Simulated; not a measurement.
SbPd: pressure and energy above given cell against volume ratio

All results are calculated. Plane-wave density functional theory, PAW datasets, Gaussian smearing 0.05 eV: equation of state, the given cell scaled in volume with shape and atoms relaxed at each volume.

The cell before it is scaled or strained (space group Fm-3m, No. 225):
```
SbPd
1.0
      0.0000     2.7315     2.7315
      2.7315     0.0000     2.7315
      2.7315     2.7315     0.0000
Pd Sb
1 1
Direct
  0.50000 0.50000 0.50000
  0.00000 0.00000 0.00000
```

Settings of every row: paw set soft_2; functional PBEsol; spin treatment none; moment partition spheres; spin axis none; wave cutoff 420 eV; k mesh 10x10x10; symmetry use detected.

Atom hubbard u: 0 on all atoms.

Limits: the cell comes from a prototype or a list of computed structures and needn't be the stable phase.

| row | volume ratio | V (Å³/atom) | pressure (GPa) | energy above given cell (meV per atom) |
| --- | --- | --- | --- | --- |
| 1 | 0.96 | 19.566 | 5.305 | 12.9 |
| 2 | 0.98 | 19.973 | ? | ? |
| 3 | 1 | 20.381 | 0.003 | 0 |
| 4 | 1.02 | 20.789 | -2.196 | 2.91 |
| 5 | 1.04 | 21.196 | -4.127 | 11.1 |

Question: what pressure and energy above given cell should row 2 give?

Worked fit of pressure. Take u = (V_r/V)^(2/3) − 1 with V_r = 20.585 Å³ an atom, which is twice the finite (Eulerian) strain; such expansions in the strain, on which the Birch-Murnaghan equation of state is built, carry the rest volume and the bulk modulus. The shown rows have u = 0.03443, 0.00666, -0.00655, -0.01931. Least squares give pressure = −1.1317 + 166.541 × u + 592.65 × u² GPa; a straight line predicts inner rows, each left out in turn, worse (root mean square 0.26 against 0.0022 GPa). The rows lie off it by 0.000, -0.001, 0.001, 0.000. The pressure vanishes at u = 0.0066, or V = 20.38 Å³ an atom, and there the bulk modulus with shape and atoms relaxed is B = −V dP/dV = (2/3)(1 + u) dP/du = 117 GPa. The withheld row has u = 0.02032, so the fit gives −1.1317 + 166.541 × (0.02032) + 592.65 × (0.02032)² = 2.497 GPa.

The calculation gave 2.493 GPa. The fit lies 0.004 GPa (0.042 % of the column's range) above it; its largest miss of a shown row is 0.001 GPa.

Worked fit of energy above given cell. Take u = (V_r/V)^(2/3) − 1 with V_r = 20.585 Å³ an atom, which is twice the finite (Eulerian) strain; such expansions in the strain, on which the Birch-Murnaghan equation of state is built, carry the rest volume and the bulk modulus. The shown rows have u = 0.03443, 0.00666, -0.00655, -0.01931. Least squares give energy above given cell = 0.739 − 217.36 × u + 16568.2 × u² meV per atom; a straight line predicts inner rows, each left out in turn, worse (root mean square 7.3 against 0.074 meV per atom). The rows lie off it by 0.00, -0.03, 0.04, -0.01. Its lowest point lies at u = 0.0066, or V = 20.38 Å³ an atom, and the curvature there gives the bulk modulus with shape and atoms relaxed, B = (4/9)(1 + u)² E″(u)/V = 117 GPa. The withheld row has u = 0.02032, so the fit gives 0.739 − 217.36 × (0.02032) + 16568.2 × (0.02032)² = 3.16 meV per atom.

The calculation gave 3.08 meV per atom. The fit lies 0.08 meV per atom (2.6 % of the value, 0.62 % of the column's range) above it; its largest miss of a shown row is 0.04 meV per atom.

Run times: 5 of the runs behind this (PBEsol single point; inputs of 2 atoms) took 1.4 to 5.2 s of wall time each (median 1.4 s), on 4 threads of Arm Neoverse N1. Launch command: `dft run input.yaml --threads 4 --pin off --max-ram 4096MiB --backend cpu --events-out ev --progress --plain --runs-dir out`. The hosts were shared, so the times are rough. The program was a development build.
